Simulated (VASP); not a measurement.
SnO: relaxation of the atoms with PBE

The system is SnO, a slab with vacuum.

```xyz
8
Lattice="3.8000 0.0000 0.0000 0.0000 3.8000 0.0000 0.0000 0.0000 21.1244" Properties=species:S:1:pos:R:3 pbc="T T T"
Sn    0.9500    0.9500    7.0000
Sn    2.8500    2.8500    9.2844
Sn    0.9500    0.9500   11.8400
Sn    2.8500    2.8500   14.1244
O     0.9500    2.8500    8.1422
O     2.8500    0.9500    8.1422
O     0.9500    2.8500   12.9822
O     2.8500    0.9500   12.9822
```

The cell was built by a generator and needn't be a form met in nature.

```yaml
Program: VASP 6.6.1
Task: relaxation of the atoms
Functional: PBE
Potentials_or_basis: VASP PAW PBE potentials, release 64 (Sn_d, O)
Cutoff: 520 eV
k_mesh: 7 × 7 × 1
Occupations: gaussian, width 0.03 eV
Spin: no spin polarisation
Dipole_correction: yes
Further_INCAR_settings: ALGO = Normal; EDIFF = 1e-06; IBRION = 2; EDIFFG = -0.01; NSW = 90
```

```json
{
  "Energy gained by relaxing": "12.1 meV/atom",
  "Ionic steps": "21",
  "Largest force after relaxing": "0.003 eV/Å",
  "Band gap on the k mesh": "1.53 eV, indirect (least direct gap 2.44 eV)"
}
```

Forces in eV/Å, atoms in the order of the input:
```
Sn   0.000  0.000 -0.003
Sn   0.000  0.000  0.003
Sn   0.000  0.000 -0.003
Sn   0.000  0.000  0.003
O    0.000  0.000 -0.002
O    0.000  0.000 -0.002
O    0.000  0.000  0.002
O    0.000  0.000  0.002
```

Step by step:
```csv
step,energy change (eV),largest force (eV/Å),pressure (GPa)
1,0.0000,0.9153,2.36
2,-0.0735,0.0867,1.09
3,-0.0739,0.0604,1.01
4,-0.0738,0.0592,1.05
5,-0.0746,0.0618,1.02
6,-0.0760,0.1168,1.00
7,-0.0749,0.2424,0.95
8,-0.0762,0.1488,0.99
9,-0.0765,0.1448,0.98
10,-0.0773,0.1401,0.97
11,-0.0787,0.1359,0.96
12,-0.0814,0.1281,0.92
13,-0.0859,0.1126,0.85
14,-0.0918,0.0853,0.73
15,-0.0922,0.2626,0.49
16,-0.0937,0.1706,0.59
17,-0.0961,0.0647,0.68
18,-0.0966,0.0188,0.73
19,-0.0966,0.0159,0.74
20,-0.0966,0.0194,0.73
21,-0.0966,0.0033,0.75
```

Final structure:
```
Sn O
1.0
     3.80000    0.00000    0.00000
     0.00000    3.80000    0.00000
     0.00000    0.00000   21.12440
Sn O
4 4
Direct
  0.25000 0.25000 0.32218
  0.75000 0.75000 0.43492
  0.25000 0.25000 0.56508
  0.75000 0.75000 0.67782
  0.25000 0.75000 0.37863
  0.75000 0.25000 0.37863
  0.25000 0.75000 0.62137
  0.75000 0.25000 0.62137
```

Levels at points of the mesh, in eV from the valence-band top:
| k point | band 38 | band 39 | band 40 | band 41 | band 42 | band 43 |
| --- | --- | --- | --- | --- | --- | --- |
| (0.00, 0.00, 0.00) | -2.38 | -1.26 | -0.04 | 2.40 | 2.43 | 2.48 |

It took 8.7 min on 2 MPI ranks on Intel(R) Xeon(R) 6975P-C (Granite Rapids), with other jobs on the host, peak memory 0.41 GiB a rank.

Caveat: spin-orbit coupling is left out, which moves the levels of the heavy elements. PBE gaps usually lie below the measured ones, often by a third to a half.
